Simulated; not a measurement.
Method: DFT PBE, scalar-relativistic, plane waves, PAW. All cells share a 420 eV cutoff and Γ-centred k meshes spaced at most about 0.3 Å⁻¹ (about 0.25 or finer for metals, 2π included). No spin polarisation.

These are static total energies at zero pressure.

Question: Order these relaxed structures of Ta2NbO2 by energy, lowest first, with the energy over the lowest of them.
A.

```
Ta Nb O
1.0
     4.18731    0.00000    0.00000
     0.00000    4.18731    0.00000
     0.00000    0.00000    4.20294
Ta Nb O
2 1 2
Cartesian
  2.0937 0.0000 2.1015
  0.0000 2.0937 2.1015
  2.0937 2.0937 0.0000
  2.0937 0.0000 0.0000
  0.0000 2.0937 0.0000
```

B.

```
Ta Nb O
1.0
     4.59485    0.00000    0.00000
    -2.29742    3.97926    0.00000
     0.00000    0.00000    3.97207
Ta Nb O
2 1 2
Direct
  0.33333 0.66667 0.50000
  0.66667 0.33333 0.50000
  0.00000 0.00000 0.00000
  0.33333 0.66667 0.00000
  0.66667 0.33333 0.00000
```

Answer: A (0 meV/atom), B (550 meV/atom). Forms: A P4/mmm; B P6/mmm. Counting O atoms around Nb and Ta (those within 1.25 times the shortest such distance or 1.15 times the sum of covalent radii): A has Ta 2, Nb 4; B has Ta 2, Nb 6. Origin: A, invented, then shaken at random and relaxed again; B, invented.

Spin–orbit coupling, which can matter for Ta, is left out. In P4/mmm, P6/mmm an odd number of electrons in the primitive cell allows no gap without spin; a larger cell or a magnetic state could open one. A magnetic state wasn't ruled out in cells without spin, among them P4/mmm, P6/mmm. Cells relaxed within their symmetry can be saddle points. Some types were kept out of the candidates beforehand, so the set may lack a known form.
